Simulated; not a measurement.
Level of theory: DFT PBE, scalar-relativistic, plane waves, PAW. Settings: cutoff 420 eV, Γ-centred meshes spaced at most about 0.3 Å⁻¹, and about 0.25 Å⁻¹ or finer for metals (2π included), Gaussian smearing. Collinear spin in cells that started with moments and kept them past the coarse steps, no spin elsewhere.

These are static total energies at zero pressure.

Two forms of MnCu5 were relaxed alike.

A. (site moments Mn 2.4 μB)

```
Mn Cu
1.0
     2.56192    0.00000    0.00000
    -1.28096    2.21869    0.00000
     0.00000    0.00000   12.72228
Mn Cu
1 5
Direct
  0.33333 0.66667 0.00000
  0.66667 0.33333 0.16841
  0.66667 0.33333 0.50000
  0.66667 0.33333 0.83159
  0.33333 0.66667 0.33496
  0.33333 0.66667 0.66504
```

B. (site moments Mn 3.4 μB)

```
Mn Cu
1.0
     2.63913    0.00000    0.00000
     0.00000    2.63913    0.00000
     0.00000    0.00000   10.61923
Mn Cu
1 5
Direct
  0.50000 0.50000 0.50000
  0.00000 0.00000 0.00000
  0.50000 0.50000 0.16332
  0.00000 0.00000 0.32812
  0.00000 0.00000 0.67188
  0.50000 0.50000 0.83668
```

**Question.** Which is lower in energy, and by how much?

**Answer.** B is lower, by 17 meV/atom. A has Mn and Cu ordered on hcp sites, space group P-6m2 (No. 187), 12.1 Å³/atom and no gap on its mesh; B has Mn and Cu ordered on fcc sites, space group P4/mmm (No. 123), 12.3 Å³/atom and no gap. Counting all near atoms (those within 1.25 times the shortest distance at each site), A and B both have Mn 12, Cu 12. Even the lower one lies +0.08 eV/atom against the reference forms of the elements (uncorrected), so neither is stable at this level. Both come from invented guesses.

Another magnetic order may lie lower. Cells relaxed within their symmetry can be saddle points.

The fcc-based form B is favoured by 17 meV/atom, but this is not a clean measure of fcc against hcp stacking. Both cells gather Mn into complete atomic sheets. The close-packed sheet in A gives each Mn more Mn neighbours, and at a shorter distance, than the square sheet in B. Stronger Mn-Mn d overlap broadens the d band and weakens the exchange splitting, which probably explains why the moment is 2.4 μB in A but 3.4 μB in B. The slightly larger volume of B fits the usual magnetovolume effect. Its lower energy therefore probably combines a gain in exchange energy with copper's own preference for fcc stacking, in proportions that the two totals cannot separate.

The positive formation energy is in keeping with the known Cu-Mn system, where Cu-rich alloys are fcc solid solutions helped by configurational entropy. It does not establish that mixing is unfavourable at this composition, since an fcc arrangement with Mn dispersed could avoid nearest-neighbour Mn contacts altogether.

Run times: of two of the runs behind this (PBE cell relaxation; inputs of 6 atoms), the shorter took 18 min of wall time and the longer 26 min, on one thread of Intel Xeon at 2.5 GHz (Skylake/Cascade Lake). Launch command: `dft run input.yaml --threads 1 --pin off --max-ram 2560MiB --backend cpu --events-out ev --progress --plain --runs-dir out`. The hosts were shared with other jobs. The program was a development build.
